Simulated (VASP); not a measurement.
Write the native input for VASP 6.6.1 that does the following.

```
Task                   : relaxation of cell and atoms
Functional             : PBEsol
Potentials or basis    : VASP PAW PBE potentials, release 64 (Al, P)
Cutoff                 : 600 eV
k mesh                 : 8 × 8 × 8
Occupations            : fermi-dirac, width 0.05 eV
Spin                   : no spin polarisation
Further INCAR settings : ALGO = Fast; EDIFF = 1e-06; IBRION = 2; EDIFFG = -0.01; NSW = 40; ISIF = 3
```

The structure of AlP lies in POSCAR:

```
AlP
1.0
    3.5592335800      0.0000000000      0.0000000000
    0.0000000000      3.5592335800      0.0000000000
    0.0000000000      0.0000000000      3.5592335800
Al P
1 1
Direct
    0.5000000000      0.5000000000      0.5000000000
    0.0000000000      0.0000000000      0.0000000000
```

The cell was built by a generator and needn't be a form met in nature.

The input as run:

INCAR

```
  PREC = Accurate
  ENCUT = 600
  EDIFF = 1E-6
  ISMEAR = -1
  SIGMA = 0.05
  LREAL = False
  LASPH = True
  NELM = 100
  ALGO = Fast
  ISIF = 3
  LWAVE = False
  LCHARG = False
  GGA = PS
  IBRION = 2
  NSW = 40
  EDIFFG = -0.01
```

KPOINTS

```
Automatic mesh
0
Gamma
  8 8 8
```

Potentials or basis: VASP PAW PBE potentials, release 64 (Al, P).

Launch:

```bash
$ cat potpaw_PBE.64/Al/POTCAR potpaw_PBE.64/P/POTCAR > POTCAR
$ mpirun -np 1 vasp_std > vasp.out
```

Results of the run:

```yaml
Relaxed_volume: 14.77 Å³/atom
Relaxed_cell: a = 3.091 Å, b = 3.091 Å, c = 3.091 Å, α = 90.00°, β = 90.00°, γ = 90.00°
Space_group_after_relaxing_to_0.05_Å: Pm-3m (No. 221)
Energy_gained_by_relaxing: 594.0 meV/atom
Ionic_steps: 5
Pressure_after_relaxing: -0.1 GPa
Band_gap_on_the_k_mesh: none (metal or under the smearing width)
```

Caveat: the volume moved by over 15 % at a fixed basis, so the end points are rough; the PAW data sets were made with another functional, which shifts forces and pressure a little.

It took 16 s on 1 thread of Intel(R) Xeon(R) 6975P-C (Granite Rapids), on a shared host, peak memory 0.16 GiB.
